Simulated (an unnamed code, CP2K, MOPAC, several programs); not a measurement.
Energy against volume for Sr2TeS as one 4-atom ordering (P4/mmm) on the rocksalt lattice, at fixed shape and fractional coordinates, computed by several methods (PBE and r2SCAN, where shown, with plane waves in the unnamed code); the cell shown is that of r2SCAN. With free coordinates or axes held, a curve is too stiff, and on another method's shape its minimum isn't the method's own volume. Space group P4/mmm (No. 123), tetragonal; conventional cell a = 4.533 Å, c = 6.414 Å, 32.95 Å³ an atom. S has 6 Sr at 3.21 Å; Sr has 4 Te at 3.21 Å and 2 S at 3.21 Å; Te has 6 Sr at 3.21 Å; Sr has 4 S at 3.21 Å and 2 Te at 3.21 Å. Values at 0 K without nuclear motion; spin polarisation is off, and the phase may be a hypothetical one. Energies count from each curve's lowest point; fits are third-order Birch-Murnaghan.

```cif
data_structure
_symmetry_space_group_name_H-M 'P 1'
_symmetry_Int_Tables_number 1
_cell_length_a 4.5334
_cell_length_b 4.5334
_cell_length_c 6.4137
_cell_angle_alpha 90.000
_cell_angle_beta 90.000
_cell_angle_gamma 90.000
_cell_volume 131.81
loop_
_atom_site_label
_atom_site_type_symbol
_atom_site_fract_x
_atom_site_fract_y
_atom_site_fract_z
_atom_site_occupancy
S1 S 0.00000 0.00000 0.00000 1
Sr1 Sr 0.00000 0.00000 0.50000 1
Te1 Te 0.50000 0.50000 0.50000 1
Sr2 Sr 0.50000 0.50000 0.00000 1
```

Q: r2SCAN, on the shape of its own relaxed cell, gives
```
V (Å³/atom)  E (meV/atom)
     30.976         16.94
     31.964          4.00
     32.953          0.00
     33.941          3.62
     34.930         13.77
```
What equilibrium volume and bulk modulus follow?

A: V₀ = 32.95 Å³ an atom and B₀ = 41 GPa.

PBE/SZV (CP2K), on the shape of the cell shown:
```tsv
V (Å³/atom)	E (meV/atom)
28.998	318.20
30.976	172.89
32.953	80.96
34.930	26.49
36.907	0.00
```
The lowest point is an end point, so the minimum isn't bracketed.

Q: PBE, on the shape of its own relaxed cell, gives
```csv
V (Å³/atom),E (meV/atom)
31.191,15.63
32.186,3.65
33.181,0.00
34.177,3.46
35.172,13.01
```
What equilibrium volume and bulk modulus follow?

A: V₀ = 33.17 Å³ an atom and B₀ = 38 GPa.

PM7 (MOPAC), on the shape of the cell shown, as a cluster of 32 atoms at the zone centre:
```csv
V (Å³/atom),E (meV/atom)
28.998,0.00
30.976,199.16
32.953,423.43
34.930,645.29
36.907,792.40
```
The lowest point is an end point, so the minimum isn't bracketed.

Q: PBE/DZVP (CP2K), on the shape of the cell shown, gives
```csv
V (Å³/atom),E (meV/atom)
28.998,86.25
30.976,22.21
32.953,0.00
34.930,8.26
36.907,38.83
```
What equilibrium volume and bulk modulus follow?

A: V₀ = 33.32 Å³ an atom and B₀ = 39 GPa.

Wall times, where recorded: PBE single point in the unnamed code (5 runs, 4 atoms), 3.2 to 3.5 s each on 2 threads; r2SCAN single point in the unnamed code (5 runs, 4 atoms), 8.4 to 9.3 s each on 2 threads. They ran on Arm Neoverse V1. The times give a sense of scale, and aren't a controlled comparison. The hosts were shared, so the times are rough. The unnamed code was a development build.
